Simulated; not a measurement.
**RbCl (CsCl type): a single-point run**

The task is a single-point run on RbCl (CsCl type). The structure is shown as the input types it.

Program: an electronic-structure code. Level of theory: DFT PBE, scalar-relativistic, plane waves, PAW. These are calculated values, not measurements.

1 further run of the same task is left out (it didn't finish).

## 1. Starting point

It takes space group Pm-3m (No. 221, cubic). The conventional cell has a = 4.001 Å, b = 4.001 Å, c = 4.001 Å, α = 90.00°, β = 90.00°, γ = 90.00°. Around Rb (site symmetry m-3m) lie 8 Cl at 3.47 Å. Cl (site symmetry m-3m) is surrounded by 8 Rb at 3.47 Å.

Structure file:

```cif
data_structure
_symmetry_space_group_name_H-M 'P 1'
_symmetry_Int_Tables_number 1
_cell_length_a 4.0013
_cell_length_b 4.0013
_cell_length_c 4.0013
_cell_angle_alpha 90.000
_cell_angle_beta 90.000
_cell_angle_gamma 90.000
_cell_volume 64.06
loop_
_atom_site_label
_atom_site_type_symbol
_atom_site_fract_x
_atom_site_fract_y
_atom_site_fract_z
_atom_site_occupancy
Rb1 Rb 0.00000 0.00000 0.00000 1
Cl1 Cl 0.50000 0.50000 0.50000 1
```

## 2. The calculation

The input, input.yaml:

```yaml
crystal:
  lattice:
    - [4.0013387617, 0.0, 0.0]
    - [0.0, 4.0013387617, 0.0]
    - [0.0, 0.0, 4.0013387617]
  atoms:
    - { symbol: Rb, position: [0.0, 0.0, 0.0] }
    - { symbol: Cl, position: [0.5, 0.5, 0.5] }
basis:
  ecutwfc: 420
  ecutrho_ratio: 4
kpoints:
  mp_grid: { grid: [1, 1, 1] }
hamiltonian:
  xc: pbe
scf:
  occupations: { method: gaussian, width: 0.05 }
  max_iter: 60
output:
  forces: true
  stress: true
```

The run is started by

```sh
$ dft run input.yaml --threads 2 --pin off --max-ram 2662MiB --backend cpu --events-out ev --progress --plain --runs-dir out
```

Q: Will this input give a usable result? If not, why, and what should change?

The run converged and reported no error. It gives a pressure of 17 GPa, which is large; a structure far from rest gives such values too, whatever the setting.

The suspect setting: kpoints.mp_grid.grid is [1, 1, 1]. One k-point can't sample the Brillouin zone of so small a cell.

To check: set kpoints.mp_grid.grid to [10, 10, 10].

Cost: of two timed runs behind this (inputs of 2 atoms), the shorter needed 0.31 s of wall time and the longer 1.6 s, on 2 threads of Arm Neoverse V1. For example: PBE single point, 1.6 s. The hosts were shared with other jobs. The program was a development build.
